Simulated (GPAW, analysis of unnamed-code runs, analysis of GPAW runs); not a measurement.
# Ti on the Ga site in GaAs: charge-transition level against experiment (GPAW)

Aim: the charge-transition level of the Ti on the Ga site in GaAs, to be set beside the measurement. Set-up: LDA, plane waves 500 eV, 32-site cell, LDA lattice, k: the single point 1/4 1/4 1/4 then 2x2x2 shifted, dielectric constants 10.9 and 12.9 (handbook). The model is a cell of 32 host atoms with 1 Ga taken out and 1 Ti put in. The level is the Fermi energy at which two charge states have equal formation energy, after a correction for the images of the charge. A local or semilocal functional is the cheapest first rung.

**The experiment.** (+1/0) level below the conduction-band bottom: 0.9 eV, by DLTS; Ti(4+/3+) donor level, value from Fig. 2 (“Band-Edge Hydrostatic Deformation Potentials in III-V Semiconductors”, 1987, D. D. Nolte, W. Walukiewicz, and E. E. Haller). The calculation is set beside it at the end.

Calculated with GPAW 26.7.0; GPAW plane-wave PAW DFT, LDA; relaxation of all atoms of a defect supercell.

## (1) The starting structure

The cell holds 32 atoms: 15 Ga, 1 Ti and 16 As. Its edges and angles: a = 9.753 Å, b = 9.753 Å, c = 9.753 Å, α = 109.5°, β = 109.5°, γ = 109.5°. It derives from GaAs (space group F-43m). Nearest the centre at fractional (0.250, 0.500, 0.250): Ti7 at 0.05 Å, As19 at 2.42 Å, As23 at 2.42 Å, As22 at 2.47 Å, As28 at 2.47 Å, Ga10 at 3.93 Å, Ga1 at 3.93 Å, Ga12 at 3.96 Å. The cell carries charge +1.

The host's primitive cell comes from a first run (GPAW plane-wave PAW DFT, LDA; relaxation of cell and atoms of a defect-free cell): vectors of 3.982, 3.982 and 3.982 Å. That is 22.32 Å³ an atom, 1.2 % under the diffraction cell's volume. The supercell is built on it.

## (2) Relaxation, charge +1

Every later number rests on the structure around the defect, so the atoms are relaxed at the host's lattice first.

Input file run.py:

```python
import numpy as np
from ase.io import read, write
from ase.parallel import parprint, world
from gpaw import GPAW, PW
from ase.optimize import BFGS

atoms = read('POSCAR')
calc = GPAW(mode=PW(500),
            xc='LDA',
            kpts=[[0.25, 0.25, 0.25]],
            charge=1,
            occupations={'name': 'fermi-dirac', 'width': 0.01},
            nbands=76,
            convergence={'density': 1e-05, 'forces': 0.001},
            maxiter=150,
            symmetry='off',
            txt='gpaw.txt')
atoms.calc = calc
opt = BFGS(atoms, trajectory='relax.traj', logfile='-')
done = opt.run(fmax=0.02, steps=80)
parprint('Converged:', done)
energy = atoms.get_potential_energy()
forces = atoms.get_forces()
parprint(f'Energy: {energy:.6f} eV, largest force {np.linalg.norm(forces, axis=1).max():.4f} eV/A')
calc.write('gs.gpw')
write('final.xyz', atoms)
for s in range(calc.get_number_of_spins()):
    parprint('Levels (eV), spin', s, calc.get_eigenvalues(kpt=0, spin=s)[-16:].round(3))
```

Input file POSCAR:

```
Ga Ti Ga As
 1.0000000000000000
    -5.6309931829031061    5.6309931829031106   -5.6309931829031088
     5.6309931829031052    5.6309931829031061    5.6309931829030964
     5.6309931829031186   -5.6309931829031052   -5.6309931829031079
 Ga  Ti  Ga  As 
   6   1   9  16
Direct
  0.0042588117005146  0.0058739016361378  0.0020636335800600
  0.0009331906158324  0.2485439342732347  0.7450912639820773
 -0.0024840030644140  0.4987635110544477  0.5034681132024692
 -0.0032384123565879  0.7530118951682837  0.2494493272044853
  0.2496653408477565  0.0022692392704744  0.7552197409271063
  0.2452909969268675  0.2453708045130218  0.4942606804627543
  0.2530672788970983  0.4982263731034737  0.2536384912583271
  0.2482406377872393  0.7532911406512192 -0.0024482840992819
  0.4943685589561167 -0.0015741735297322  0.4956566955047800
  0.4965912394935744  0.2528617840495205  0.2498598356005751
  0.4960062359443053  0.5004281572841066 -0.0044166293754921
  0.5016539572100406  0.7460490074053855  0.7471934278976093
  0.7486790596960210  0.0030308518403086  0.2541763934019845
  0.7439848528302176  0.2485513010846597 -0.0024857390099168
  0.7533450427454924  0.5022800790075431  0.7561754780636454
  0.7534401809965404  0.7495274618108893  0.4972318111698884
  0.0051636620892290  0.0047988423106563  0.7553547473315569
 -0.0032441054390462  0.2508736430479785  0.4955046022830583
  0.0018706352983129  0.5024659607725865  0.2467694206343314
 -0.0061896718721955  0.7477622957932283 -0.0031041057186836
  0.2540280276889902 -0.0018714775206502  0.5021489361311917
  0.2463516234460989  0.2439136100710826  0.2456326847799195
  0.2537980833142363  0.4978981306202068  0.0021260942258699
  0.2514021070918711  0.7531347886896613  0.7559514274505681
  0.5009270095318274  0.0049511636358977  0.2491652693300681
  0.4966616861158287  0.2445359678848917 -0.0053939720919786
  0.4939846431062145  0.4963046734509104  0.7480814689209115
  0.5060609665314002  0.7516272254633276  0.5027648789497464
  0.7443614421460384 -0.0007158361129326 -0.0031919085266656
  0.7540903711999267  0.2520974777490912  0.7481735425088843
  0.7551413425444260  0.5018952442016502  0.5052184424933267
  0.7455162997187388  0.7444243631064238  0.2483788814670717
```

Command:

```sh
> OMP_NUM_THREADS=1 mpirun -n 4 gpaw python run.py > stdout
```

Output:

```text
__  _  _
 | _ |_)|_||  |
 |__||  | ||/\| - 26.7.0

Input parameters:
  mode=PW(ecut=500.0),
  charge=1,
  convergence={'density': 1e-05, 'forces': 0.001},
  kpts=KPoints(kpts=array([[0.25, 0.25, 0.25]])),
  maxiter=150,
  nbands=76,
  occupations=Occupations(name='fermi-dirac', width=0.01),
  symmetry=Symmetry(point_group=False, time_reversal=False),
  xc=XC(name='LDA')

Diagonalizing LCAO Hamiltonian
Converting LCAO to pw mode

                                 As
                              Ga

                                    Ga
                          As
                       Ga      As
                            As
                   As        Ti  As
                Ga  Ga        Ga  Ga
                        As             As
                      Ga            Ga
            As            As  As
                  As       Ga
               Ga            GaAGa
                       As
                    Ga
                        As  As
                          Ga

Atoms  # Å, Bohr magnetons
|    | symbol |         x |         y |         z |    initial magnetic moments |
|----|--------|-----------|-----------|-----------|-----------------------------|
|  0 |     Ga |  0.020715 |  0.045437 | -0.002526 | ( 0.0000,  0.0000,  0.0000) |
|  1 |     Ga |  5.589898 | -2.790800 | -2.801309 | ( 0.0000,  0.0000,  0.0000) |
|  2 |     Ga |  5.657547 | -0.040479 | -0.012504 | ( 0.0000,  0.0000,  0.0000) |
|  3 |     Ga |  5.663088 |  2.817322 |  2.853793 | ( 0.0000,  0.0000,  0.0000) |
|  4 |     Ga |  2.859551 | -2.833995 | -5.645723 | ( 0.0000,  0.0000,  0.0000) |
|  5 |     Ga |  2.783628 | -0.020265 | -2.782729 | ( 0.0000,  0.0000,  0.0000) |
|  6 |     Ti |  2.808726 |  2.802293 | -0.047747 | ( 0.0000,  0.0000,  0.0000) |
|  7 |     Ga |  2.830150 |  5.653405 |  2.857722 | ( 0.0000,  0.0000,  0.0000) |
|  8 |     Ga | -0.001611 | -0.016118 | -5.583690 | ( 0.0000,  0.0000,  0.0000) |
|  9 |     Ga |  0.034520 |  2.813206 | -2.779398 | ( 0.0000,  0.0000,  0.0000) |
| 10 |     Ga |  0.000030 |  5.635785 |  0.049770 | ( 0.0000,  0.0000,  0.0000) |
| 11 |     Ga |  5.583628 |  2.818366 | -2.831254 | ( 0.0000,  0.0000,  0.0000) |
| 12 |     Ga | -2.767474 |  2.801608 | -5.630006 | ( 0.0000,  0.0000,  0.0000) |
| 13 |     Ga | -2.803780 |  5.602961 | -2.775786 | ( 0.0000,  0.0000,  0.0000) |
| 14 |     Ga |  2.844274 |  2.812398 | -5.671764 | ( 0.0000,  0.0000,  0.0000) |
| 15 |     Ga |  2.777876 |  5.663292 | -2.821941 | ( 0.0000,  0.0000,  0.0000) |
| 16 |     As |  4.251343 | -4.197299 | -4.255452 | ( 0.0000,  0.0000,  0.0000) |
| 17 |     As |  4.221118 | -1.395783 | -1.359248 | ( 0.0000,  0.0000,  0.0000) |
| 18 |     As |  4.208406 |  1.450359 |  1.429292 | ( 0.0000,  0.0000,  0.0000) |
| 19 |     As |  4.228019 |  4.193270 |  4.262978 | ( 0.0000,  0.0000,  0.0000) |
| 20 |     As |  1.386629 | -1.407705 | -4.268566 | ( 0.0000,  0.0000,  0.0000) |
| 21 |     As |  1.369428 |  1.377524 | -1.396884 | ( 0.0000,  0.0000,  0.0000) |
| 22 |     As |  1.386498 |  4.220824 |  1.362554 | ( 0.0000,  0.0000,  0.0000) |
| 23 |     As |  7.082011 |  1.399783 | -1.431504 | ( 0.0000,  0.0000,  0.0000) |
| 24 |     As | -1.389789 |  1.445549 | -4.195885 | ( 0.0000,  0.0000,  0.0000) |
| 25 |     As | -1.450092 |  4.204052 | -1.389345 | ( 0.0000,  0.0000,  0.0000) |
| 26 |     As |  4.225506 |  1.363871 | -4.199378 | ( 0.0000,  0.0000,  0.0000) |
| 27 |     As |  4.213848 |  4.250968 | -1.448284 | ( 0.0000,  0.0000,  0.0000) |
| 28 |     As | -4.213499 |  4.205437 | -4.177551 | ( 0.0000,  0.0000,  0.0000) |
| 29 |     As |  1.386242 |  1.452877 | -7.039679 | ( 0.0000,  0.0000,  0.0000) |
| 30 |     As |  1.418855 |  4.233483 | -4.270909 | ( 0.0000,  0.0000,  0.0000) |
| 31 |     As |  1.392471 |  6.991226 | -1.404768 | ( 0.0000,  0.0000,  0.0000) |

Unit cell  # Å
| periodic |         x |         y |         z |  lengths |     angles |
|----------|-----------|-----------|-----------|----------|------------|
|      yes | -5.630993 |  5.630993 | -5.630993 | 9.753166 | 109.471221 |
|      yes |  5.630993 |  5.630993 |  5.630993 | 9.753166 | 109.471221 |
|      yes |  5.630993 | -5.630993 | -5.630993 | 9.753166 | 109.471221 |

Number of symmetries: 1
Symmetry operations  # r_c * U_cc + t_c -> r_c
|   | kind |            matrix            |
|---|------|------------------------------|
| 0 |  E   |  1, 0, 0,  0, 1, 0,  0, 0, 1 |

BZ-sampling:
  Number of BZ points: 1
  Number of IBZ points: 1

K-points  # in reciprocal-cell coordinates
|   |                                coordinates |     weight |
|---|--------------------------------------------|------------|
| 0 | (  0.25000000,   0.25000000,   0.25000000) | 1.00000000 |

Plane wave coefficients: 18060
Cutoff: 500.0 eV

Spin-components: 1 (collinear spins)
Bands:           76
Projectors:      161
Spin-degeneracy: 2
Datatype:        complex128

Density:
  Valence electrons: 137.0
  Components: 1
  Grid points: [54 54 54]
  Charge: 1.0  # |e|

Potential:
  Grid points: [54 54 54]

species:
  Ga:
    name:    Gallium
    Z:       31.0
    valence: 3
    core:    28
    charge:  0.0  # [|e|]
    compensation charges:
      type: gauss
      rc: 0.37  # [Å]
      lmax: 2
    cutoffs:
      filter: 2.06  # [Å]
      core: 4.17  # [Å]
    projectors
    | kind |    occ | energy [eV] | rcut [Å] |
    |------|--------|-------------|----------|
    |   4s |  2.000 |      -9.167 |    1.164 |
    |   4p |  1.000 |      -2.734 |    1.164 |
    |    s |        |      18.045 |    1.164 |
    |    p |        |      24.478 |    1.164 |
    |    d |        |       0.000 |    1.164 |

    Using partial waves for Ga as LCAO basis

  Ti:
    name:    Titanium
    Z:       22.0
    valence: 12
    core:    10
    charge:  0.0  # [|e|]
    compensation charges:
      type: gauss
      rc: 0.38  # [Å]
      lmax: 2
    cutoffs:
      filter: 2.23  # [Å]
      core: 1.02  # [Å]
    projectors
    | kind |    occ | energy [eV] | rcut [Å] |
    |------|--------|-------------|----------|
    |   3s |  2.000 |     -62.257 |    1.270 |
    |   4s |  2.000 |      -4.593 |    1.270 |
    |   3p |  6.000 |     -38.791 |    1.058 |
    |   4p |  0.000 |      -1.536 |    1.058 |
    |   3d |  2.000 |      -4.463 |    1.058 |
    |    d |        |      22.748 |    1.058 |

    Using partial waves for Ti as LCAO basis

  As:
    name:    Arsenic
    Z:       33.0
    valence: 5
    core:    28
    charge:  0.0  # [|e|]
    compensation charges:
      type: gauss
      rc: 0.33  # [Å]
      lmax: 2
    cutoffs:
      filter: 1.87  # [Å]
      core: 2.96  # [Å]
[...]
Unit cell  # Å
| periodic |         x |         y |         z |  lengths |     angles |
|----------|-----------|-----------|-----------|----------|------------|
|      yes | -5.630993 |  5.630993 | -5.630993 | 9.753166 | 109.471221 |
|      yes |  5.630993 |  5.630993 |  5.630993 | 9.753166 | 109.471221 |
|      yes |  5.630993 | -5.630993 | -5.630993 | 9.753166 | 109.471221 |

Initialization done in: 0.549 s

convergence criteria:
- Maximum integral of absolute [dens]ity change: 1e-05 electrons / valence electron
- Maximum change in the atomic [forces] across last 2 cycles: 0.001 eV/Ang OR
Maximum error relative to the maximum force is below inf
- Maximum [total energy] change in last 3 cyles: 0.0005 eV / valence electron
- Maximum integral of absolute [eigenst]ate change: 4e-08 eV^2 / valence electron
maximum number of iterations: 150

SCF iterations
|iter     | |      energy | eigst |  dens |force |
|---------|-|-------------|-------|-------|------|
|iter:   1| | -160.107989c| -4.96 |       |      |
[...]
|iter:   3| | -160.107894c| -5.86 | -3.49 |      |
|iter:   4| | -160.107885c| -6.60 | -3.84 |      |
|iter:   5| | -160.107888c| -6.27 | -4.18 |      |
|iter:   6| | -160.107883c| -6.57 | -4.19 |      |
|iter:   7| | -160.107883c| -7.45c| -4.53 |      |
|iter:   8| | -160.107883c| -8.26c| -4.98 |      |
|iter:   9| | -160.107883c| -8.25c| -5.21c|-1.61 |
|iter:  10| | -160.107883c| -8.81c| -5.77c|-4.03c|

Converged in 10 steps
SCF loop duration: 14.258 s (1.426 s/step)
Energy contributions relative to reference atoms: (reference = -1798013.315784)

Energy contributions:
  Kinetic:         409.987477
  Coulomb:        -375.047741
  Zero:              0.262450
  External:          0.000000
  Xc:             -195.310070
  Entropy:          -0.000000
  Spinorbit:         0.000000
  ----------------------------
  Free energy:    -160.107883
  Extrapolated:   -160.107883

dipole moment: (-34.433953, 40.060974, -152.955906)  # |e|*Ang

Fermi level: 4.499
Eigenvalues  # (at kpt = [0.250, 0.250, 0.250])
| band index |      eig [eV] | occ [0-2] |
|------------|---------------|-----------|
[...]
|        ... |               |           |
[...]
Gap: 1.166 eV
Transition (v -> c):
  (s=0, k=0, n=67, [0.25, 0.25, 0.25]) -> (s=0, k=0, n=68, [0.25, 0.25, 0.25])
No difference between direct/indirect transitions

Forces  # eV/Ang
|        x |        y |        z |
|----------|----------|----------|
[...]
As
                              Ga

                                   Ga
                          As
                       Ga
                           ATi As
                   As           As
                Ga  Ga        Ga Ga
                        As            As
                     Ga            Ga
            As            As As
                           Ga
               GaAs         Ga AGa
                      As
                    Ga
                        As As
                         Ga

Atoms  # Å, Bohr magnetons
|    | symbol |         x |         y |         z |    initial magnetic moments |
|----|--------|-----------|-----------|-----------|-----------------------------|
[...]
|  6 |     Ti |  2.817261 |  2.814681 |  0.004659 | ( 0.0000,  0.0000,  0.0000) |
[...]
|  8 |     Ga |  0.014681 |  0.010271 | -5.611662 | ( 0.0000,  0.0000,  0.0000) |
|  9 |     Ga | -0.008611 |  2.833103 | -2.822888 | ( 0.0000,  0.0000,  0.0000) |
| 10 |     Ga | -0.008601 |  5.643914 | -0.008327 | ( 0.0000,  0.0000,  0.0000) |
| 11 |     Ga |  5.641706 |  2.798087 | -2.822059 | ( 0.0000,  0.0000,  0.0000) |
| 12 |     Ga | -2.812861 |  2.811437 | -5.620990 | ( 0.0000,  0.0000,  0.0000) |
| 13 |     Ga | -2.831835 |  5.617322 | -2.799221 | ( 0.0000,  0.0000,  0.0000) |
| 14 |     Ga |  2.815025 |  2.814693 | -5.623739 | ( 0.0000,  0.0000,  0.0000) |
| 15 |     Ga |  2.801928 |  5.648121 | -2.825014 | ( 0.0000,  0.0000,  0.0000) |
[...]
| 24 |     As | -1.406838 |  1.413345 | -4.218283 | ( 0.0000,  0.0000,  0.0000) |
| 25 |     As | -1.410759 |  4.222547 | -1.401302 | ( 0.0000,  0.0000,  0.0000) |
| 26 |     As |  4.218850 |  1.408245 | -4.224924 | ( 0.0000,  0.0000,  0.0000) |
| 27 |     As |  4.219967 |  4.222214 | -1.401760 | ( 0.0000,  0.0000,  0.0000) |
| 28 |     As | -4.220138 |  4.213147 | -4.221394 | ( 0.0000,  0.0000,  0.0000) |
| 29 |     As |  1.411726 |  1.411118 | -7.026713 | ( 0.0000,  0.0000,  0.0000) |
| 30 |     As |  1.412164 |  4.222330 | -4.226298 | ( 0.0000,  0.0000,  0.0000) |
| 31 |     As |  1.413165 |  7.046277 | -1.397160 | ( 0.0000,  0.0000,  0.0000) |

Unit cell  # Å
| periodic |         x |         y |         z |  lengths |     angles |
|----------|-----------|-----------|-----------|----------|------------|
|      yes | -5.630993 |  5.630993 | -5.630993 | 9.753166 | 109.471221 |
|      yes |  5.630993 |  5.630993 |  5.630993 | 9.753166 | 109.471221 |
|      yes |  5.630993 | -5.630993 | -5.630993 | 9.753166 | 109.471221 |

Initialization done in: 0.546 s

convergence criteria:
- Maximum integral of absolute [dens]ity change: 1e-05 electrons / valence electron
- Maximum change in the atomic [forces] across last 2 cycles: 0.001 eV/Ang OR
Maximum error relative to the maximum force is below inf
- Maximum [total energy] change in last 3 cyles: 0.0005 eV / valence electron
- Maximum integral of absolute [eigenst]ate change: 4e-08 eV^2 / valence electron
maximum number of iterations: 150

SCF iterations
|iter     | |      energy | eigst |  dens |force |
|---------|-|-------------|-------|-------|------|
|iter:   1| | -160.108051c| -5.63 |       |      |
|iter:   2| | -160.108046c| -6.92 | -3.70 |      |
|iter:   3| | -160.108027c| -6.68 | -3.76 |      |
|iter:   4| | -160.108024c| -6.92 | -4.09 |      |
|iter:   5| | -160.108024c| -7.03 | -4.45 |      |
|iter:   6| | -160.108023c| -7.55c| -4.56 |      |
|iter:   7| | -160.108023c| -8.24c| -4.91 |      |
|iter:   8| | -160.108023c| -8.35c| -5.27c|-1.82 |
|iter:   9| | -160.108023c| -9.26c| -5.71c|-3.82c|

Converged in 9 steps
SCF loop duration: 12.692 s (1.410 s/step)
Energy contributions relative to reference atoms: (reference = -1798013.315784)

Energy contributions:
  Kinetic:         409.986981
  Coulomb:        -375.047384
  Zero:              0.262437
  External:          0.000000
  Xc:             -195.310057
  Entropy:          -0.000000
  Spinorbit:         0.000000
  ----------------------------
  Free energy:    -160.108023
  Extrapolated:   -160.108023

dipole moment: (-34.429055, 40.116159, -152.884272)  # |e|*Ang

Fermi level: 4.499
Eigenvalues  # (at kpt = [0.250, 0.250, 0.250])
| band index |      eig [eV] | occ [0-2] |
|------------|---------------|-----------|
[...]
|        ... |               |           |
[...]
|         68 |         5.294 |     0.000 |
|         69 |         5.295 |     0.000 |
|         70 |         6.153 |     0.000 |
|         71 |         6.154 |     0.000 |
|         72 |         6.156 |     0.000 |
|         73 |         6.333 |     0.000 |
|         74 |         6.334 |     0.000 |
|         75 |         6.335 |     0.000 |

Gap: 1.166 eV
Transition (v -> c):
  (s=0, k=0, n=67, [0.25, 0.25, 0.25]) -> (s=0, k=0, n=68, [0.25, 0.25, 0.25])
No difference between direct/indirect transitions

Forces  # eV/Ang
|        x |        y |        z |
|----------|----------|----------|
[...]
| -0.00223 | -0.01188 | -0.00812 |  # As  24
| -0.00700 | -0.00320 |  0.00854 |  # As  25
| -0.00249 |  0.01255 |  0.00206 |  # As  26
| -0.00080 |  0.00006 | -0.00234 |  # As  27
|  0.00082 |  0.01054 |  0.00117 |  # As  28
|  0.00761 |  0.00082 |  0.00142 |  # As  29
|  0.00897 | -0.00434 |  0.00386 |  # As  30
|  0.00845 |  0.00054 | -0.00184 |  # As  31

# Writing to gs.gpw (mode='')
```

Wall time 4.3 min (4 MPI ranks of Arm Neoverse V1, shared host); peak memory 1.2 GiB.

[end of part 1 of 4]

[Logs are printed without paths, hosts, clocks, repeated set-up lines and the standing remarks that a program may print on its own settings, such as how far it seeks lower states.]

[Hosts, paths, dates, database ids (printed as entryN), source tags and the programs' standing remarks are cut or masked in the printed files.]

[For some hosts the program warned that the k-mesh of the response run may be too coarse for force constants and the static dielectric constant; such warnings are not shown here.]
